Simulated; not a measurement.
**Sr6YScB6O18: ⁸⁷Sr NMR of the central transition**

Cell: a structure deposited in the COD whose atoms were relaxed with PBE, the cell held.

Space group R-3:H (No. 148); a = 12.2840, c = 9.2680 Å, γ = 120.00°.

| site | Wyckoff | site symmetry | x | y | z |
| --- | --- | --- | --- | --- | --- |
| Sr | 18f | 1 | 0.8023 | 0.7096 | 0.3570 |
| Y | 3a | -3. | 0.0000 | 0.0000 | 0.0000 |
| Sc | 3b | -3. | 0.0000 | 0.0000 | 0.5000 |
| B | 18f | 1 | 0.1971 | 0.0564 | 0.7615 |
| O15 | 18f | 1 | 0.5958 | 0.6669 | 0.4758 |
| O21 | 18f | 1 | 0.1644 | 0.0499 | 0.6165 |
| O27 | 18f | 1 | 0.4984 | 0.7921 | 0.5208 |

One atom of each set is listed; the run and its k-mesh use a cell of 32 atoms with edges of 7.74, 7.74, 7.74 Å.

Method: Kohn–Sham DFT, r2SCAN, plane waves and PAW, scalar-relativistic, 500 eV cutoff, Γ-centred 3×3×3 k-points, Fermi–Dirac smearing 0.02 eV.

⁸⁷Sr has I = 9/2 and Q = 305.0 mb (Pyykkö 2018); at 14.1 T its Larmor frequency is ν₀ = 26.1 MHz. Only the quadrupole interaction is simulated: positions count from each site's isotropic chemical shift, and shift anisotropy, dipolar and J coupling are left out.

(1) Give C_Q, η, the quadrupolar product P_Q = |C_Q|(1 + η²/3)^½, the second-order isotropic shift and the breadth of the pattern (static powder) for each Sr site.

Results:

(1) 

```json
{"site": "Sr", "first shell": "9 O at 2.52–2.99 Å; also 2 B at 2.93–2.99 Å", "C_Q (MHz)": "-33.2", "η": "0.80", "P_Q (MHz)": "36.6", "δ_QIS (ppm)": "-2732", "breadth (kHz)": "530"}
```

δ_QIS = −(ν_Q²/30ν₀²)[I(I+1) − 3/4](1 + η²/3) × 10⁶ ppm with ν_Q = 3|C_Q|/[2I(2I−1)]; it falls as 1/B₀² in ppm, and the breadth as 1/B₀ in kHz.

The largest force is 0.4 eV/Å, so the atoms aren't at the calculated equilibrium and relaxing them would move these values. Without spin–orbit coupling (the program notes it for Sr) the gradients can shift by some per cent, and by up to a factor of two, as the program warns.

Run time: the run behind this (32 atoms in its input) took 86 s on one thread of Arm Neoverse V2. Command: `dft run input.yaml --threads 1 --pin off --max-ram 3072MiB --backend cpu --events-out ev --progress --plain --runs-dir out`. The host was shared, and the program was a development build.
